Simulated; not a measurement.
# Th2N3 (La2O3 type): zero-pressure volume and bulk modulus with RPBE + D4

An exercise on one series of results from a longer session: the logs are not shown, and one member is left open.

Program: an electronic-structure code. Level of theory: DFT RPBE + D4, scalar-relativistic, plane waves, PAW. These are calculated values, not measurements.

7 further runs of the same task are left out: 7 set aside as unsound or not needed.

## The system as given

It takes space group P-3m1 (No. 164, trigonal). Conventional cell: a = 3.904 Å, b = 3.904 Å, c = 6.127 Å, α = 90.00°, β = 90.00°, γ = 120.00°. Th (site symmetry 3m) is surrounded by 7 N at 2.35 to 2.72 Å. N (site symmetry -3m) has 6 Th at 2.72 Å as nearest neighbours. Around N (site symmetry 3m) lie 4 Th at 2.35 to 2.41 Å.

Structure file:

```
CELL_PARAMETERS angstrom
3.90372 0.00000 0.00000
-1.95186 3.38072 0.00000
0.00000 0.00000 6.12701
ATOMIC_POSITIONS crystal
Th 0.33333 0.66667 0.24857
Th 0.66667 0.33333 0.75143
N 0.00000 0.00000 0.00000
N 0.33333 0.66667 0.64190
N 0.66667 0.33333 0.35810
```

At PBE, an earlier run found 1.38 GPa for this cell of 16.172 Å³/atom (8×8×4 mesh), metallic.

Set-up of the first run:

The input, input.yaml:

```yaml
crystal:
  lattice:
    - [3.9037188393, 0.0, 0.0]
    - [-1.9518594196, 3.3807196841, 0.0]
    - [0.0, 0.0, 6.1270119815]
  atoms:
    - { symbol: Th, position: [0.3333333333, 0.6666666667, 0.2485745887] }
    - { symbol: Th, position: [0.6666666667, 0.3333333333, 0.7514254113] }
    - { symbol: "N", position: [0.0, 0.0, 0.0] }
    - { symbol: "N", position: [0.3333333333, 0.6666666667, 0.6418970287] }
    - { symbol: "N", position: [0.6666666667, 0.3333333333, 0.3581029713] }
basis:
  ecutwfc: 420
  ecutrho_ratio: 4
kpoints:
  mp_grid: { grid: [8, 8, 4] }
hamiltonian:
  xc: rpbe
  dispersion: d4
scf:
  occupations: { method: gaussian, width: 0.05 }
output:
  forces: true
  stress: true
  eigenvalues: true
relax:
  f_tol: 0.02
  max_steps: 40
  cell: { stress_tol: 0.2, fix: [volume] }
```

The run is started by

```bash
$ dft run input.yaml --threads 8 --pin off --max-ram 12288MiB --backend cpu --events-out ev --progress --plain --runs-dir out
```

Steps of the session up to this table: At the given cell; Stepping to 15.866 Å³/atom; Volume × 0.98 of the new zero; Volume × 1.02 of the new zero; Volume × 1.04 of the new zero; Volume × 1.06 of the new zero.

One of the session's tables, all rows but one given; the rest of the session is left out.

```
volume (Å³/atom)  energy (meV/atom)  pressure (GPa)
          15.549               2.96            3.05
          15.866               0.00           -0.09
          16.183               3.03           -2.95
          16.501                  ?               ?
          16.818              24.76           -7.83
```

**Question.** Estimate the row for volume (Å³/atom) = 16.501.

Worked estimate for «energy (meV/atom)». A straight line through the neighbours (16.183, 3.03) and (16.818, 24.76) gives 3.03 + (24.76 − 3.03) × (16.501 − 16.183) / (16.818 − 16.183) = 13.91; a parabola fitted to 3 rows on both sides gives 11.30.

**Answer.** energy (meV/atom): 11.47; pressure (GPa): -5.53. In «energy (meV/atom)» the line misses by +2.44 and the parabola by -0.17.

volume (Å³/atom), energy (meV/atom) and a bar:
```
    15.55        3.0 ####
    15.87        0.0 
    16.18        3.0 ####
    16.50       11.5 ##############
    16.82       24.8 ##############################
```

Caveats from the session: Spin–orbit coupling is left out, though the cell holds Th; in elements this heavy it can shift levels and gaps by tenths of an eV.

Timing: 7 of the runs behind this (inputs of 5 atoms) took 3.9 to 5.4 s of wall time each (median 4.1 s), on 8 threads of Arm Neoverse V1. For example: PBE fixed-volume relaxation, 5.4 s. The hosts were shared with other jobs. The program was a development build.
